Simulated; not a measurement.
Method: DFT PBE, scalar-relativistic, plane waves, PAW. All cells share a 420 eV cutoff and Γ-centred k meshes spaced about 0.3 Å⁻¹ or finer (0.25 for metals, 2π included). These runs have no spin polarisation.

A search over trial structures of La2AlCo2C gave this relaxed cell.

```cif
data_structure
_symmetry_space_group_name_H-M 'P4mm'
_symmetry_Int_Tables_number 99
_cell_length_a 3.6159
_cell_length_b 3.6159
_cell_length_c 9.1008
_cell_angle_alpha 90.000
_cell_angle_beta 90.000
_cell_angle_gamma 90.000
_cell_volume 118.99
loop_
_atom_site_label
_atom_site_type_symbol
_atom_site_symmetry_multiplicity
_atom_site_Wyckoff_symbol
_atom_site_fract_x
_atom_site_fract_y
_atom_site_fract_z
_atom_site_occupancy
La1 La 1 a 0.00000 0.00000 0.32784 1
La2 La 1 b 0.50000 0.50000 0.72249 1
Al1 Al 1 b 0.50000 0.50000 0.13543 1
Co1 Co 2 c 0.50000 0.00000 0.96590 1
C1 C 1 a 0.00000 0.00000 0.88243 1
```

Task: Is this structure dynamically stable?

Result: As far as tested, yes. The phonons on a 2×2×1 q mesh of the computed 6-atom cell show no imaginary mode. (Phonon run: 8×8×4 k mesh, Gaussian smearing of 0.10 eV.) The optical modes at Γ run from 71 to 488 cm⁻¹, and the highest mode on the mesh lies at 548 cm⁻¹. La on its first site is surrounded by 4 Al at 3.10 Å, 4 La at 3.62 Å, 4 Co at 3.76 Å, 1 C at 4.05 Å and 4 La at 4.41 Å; Al is surrounded by 4 Co at 2.38 Å and 4 La at 3.10 Å; Co is surrounded by 2 C at 1.96 Å, 2 Al at 2.38 Å, 4 Co at 2.56 Å and 2 La at 2.86 Å; C is surrounded by 4 Co at 1.96 Å and 4 La at 2.94 Å; 1 more site not described.

Spin polarisation was left out, though Co can carry moments; a magnetic state may lie lower. Phonons of metals hang on the k mesh and the smearing.

Wall time of the runs, where recorded: PBE cell relaxation (6 atoms), 2.6 min on one thread; PBE phonon run, 13 min on 3 threads. They ran on Arm Neoverse V1. Launch command of the longer: `dft run input.yaml --threads 3 --pin off --max-ram 7680MiB --backend cpu --events-out ev --progress --plain --runs-dir out`. The times give a sense of scale, and aren't a controlled comparison. The hosts were shared with other jobs. The program was a development build.
